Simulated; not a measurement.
The calculation used DFT PBE, scalar-relativistic, plane waves, PAW. Settings: cutoff 420 eV, Γ-centred meshes spaced at most about 0.3 Å⁻¹, and about 0.25 Å⁻¹ or finer for metals (2π included), Gaussian smearing. No spin polarisation in the final relaxations.

Formation energies are uncorrected and refer to the elements' standard structures at the same level.

A relaxed structure of LuAs has 21.66 Å³/atom, −0.92 eV/atom against the elements, no gap on its mesh:

```yaml
crystal:
  lattice:
    - [3.51180, 0.00000, 0.00000]
    - [0.00000, 3.51180, 0.00000]
    - [0.00000, 0.00000, 3.51180]
  atoms:
    - { symbol: Lu, position: [0.50000, 0.50000, 0.50000] }
    - { symbol: As, position: [0.00000, 0.00000, 0.00000] }
```

Task: La takes the place of Lu on the same sites, and the cell is relaxed. What changes?

Result: LaAs has a = 3.744 Å: 26.25 Å³/atom, −1.21 eV/atom against the elements, no gap on its mesh. The volume per atom changes by +21.2 % and the formation energy by -0.29 eV/atom (from unrounded values). Covalent radii: Lu 1.87 Å, La 2.07 Å; electronegativities 1.27 and 1.10. The cell follows the size of the atom. Around La lie 8 As at 3.24 Å and 6 La at 3.74 Å; around As lie 8 La at 3.24 Å and 6 As at 3.74 Å.

```
La As
1.0
     3.74428    0.00000    0.00000
     0.00000    3.74428    0.00000
     0.00000    0.00000    3.74428
La As
1 1
Cartesian
  1.8721 1.8721 1.8721
  0.0000 0.0000 0.0000
```

The two cells were relaxed from separate starts that ended on the same group and sites; neither need be the stable form of its compound. The reference form of As is held partly by dispersion forces, which this level lacks. Cells relaxed within their symmetry can be saddle points.

Run times: of two of the runs behind this (PBE cell relaxation; inputs of 2 to 8 atoms), the shorter took 28 s of wall time and the longer 2.6 min, on one thread of Intel Xeon 6975P-C (Granite Rapids) or Intel Xeon Platinum 8375C (Ice Lake). Launch command: `dft run input.yaml --threads 1 --pin off --max-ram 2560MiB --backend cpu --events-out ev --progress --plain --runs-dir out`. The hosts were shared with other jobs. The program was a development build.
